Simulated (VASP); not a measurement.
# SnS: screened Coulomb integrals of an active space by constrained RPA: how much room the molecule needs

SnS, molecule in box, 2 atoms in the cell. PBE, constrained RPA for the effective Coulomb interaction; PAW potentials S_GW, Sn_d_GW (PBE set).

| Room added around the molecule (Å) | Target states | Empty bands asked for | Screened Coulomb integral, mean over all pairs of target states (eV) | Bare Coulomb integral, mean over all pairs (eV) |
|---|---|---|---|---|
| 5 | HOMO-1 to LUMO+1 | 54 | 5.01 | 8.88 |
| 7 | HOMO-2 to LUMO+1 | 135 | 6.19 | 8.13 |
| 9 | HOMO-2 to LUMO+1 | 273 | 6.42 | 7.89 |
| 11 | HOMO-2 to LUMO+1 | 481 | 6.47 | 7.79 |

Limits: bands 9 and 10 have equal energies; bands 11 and 12 have equal energies, and equal levels are mixed arbitrarily, so single integrals with them aren't fixed.

## Input of the first row

INCAR.step1:
```
  ENCUT = 350
  PREC = Accurate
  ISMEAR = -1
  SIGMA = 0.02
  LASPH = T
  EDIFF = 1E-7
  GGA = PE
  ALGO = Normal
  NELM = 150
  LWAVE = T
  LCHARG = F
```

INCAR.step2, as INCAR.step1 but for:
```
- NELM = 150
+ NELM = 40
+ NELMIN = 12
+ NBANDS = 64
+ LOPTICS = T
```

INCAR.step3:
```
  ENCUT = 350
  PREC = Accurate
  ISMEAR = -1
  SIGMA = 0.02
  LASPH = T
  GGA = PE
  ALGO = CRPA
  NBANDS = 64
  ENCUTGW = 80
  PRECFOCK = Fast
  LOCALIZED_BASIS = BLOCH
  LWAVE = F
  LCHARG = F
  NCRPA_BANDS = 9 10 11 12
  NTARGET_STATES = 9 10 11 12
```

KPOINTS:
```
k-points
0
Gamma
  1 1 1
```

POSCAR:
```
SnS
1.0
    5.0000000000      0.0000000000      0.0000000000
    0.0000000000      5.0000000000      0.0000000000
    0.0000000000      0.0000000000      7.2100000000
S Sn
1 1
Direct
    0.5000000000      0.5000000000      0.3468081800
    0.5000000000      0.5000000000      0.6531918200
```

Commands (each step's output is kept before the next begins):
```
cat potpaw_PBE.64/S_GW/POTCAR potpaw_PBE.64/Sn_d_GW/POTCAR > POTCAR
cp INCAR.step1 INCAR
mpirun -np 8 vasp_std > vasp.out
cp INCAR.step2 INCAR
mpirun -np 8 vasp_std > vasp.out
cp INCAR.step3 INCAR
mpirun -np 8 vasp_std > vasp.out
```

VASP 6.6.1 took 10 s on 8 cores (Intel Xeon 6975P-C (Granite Rapids)), a shared host.
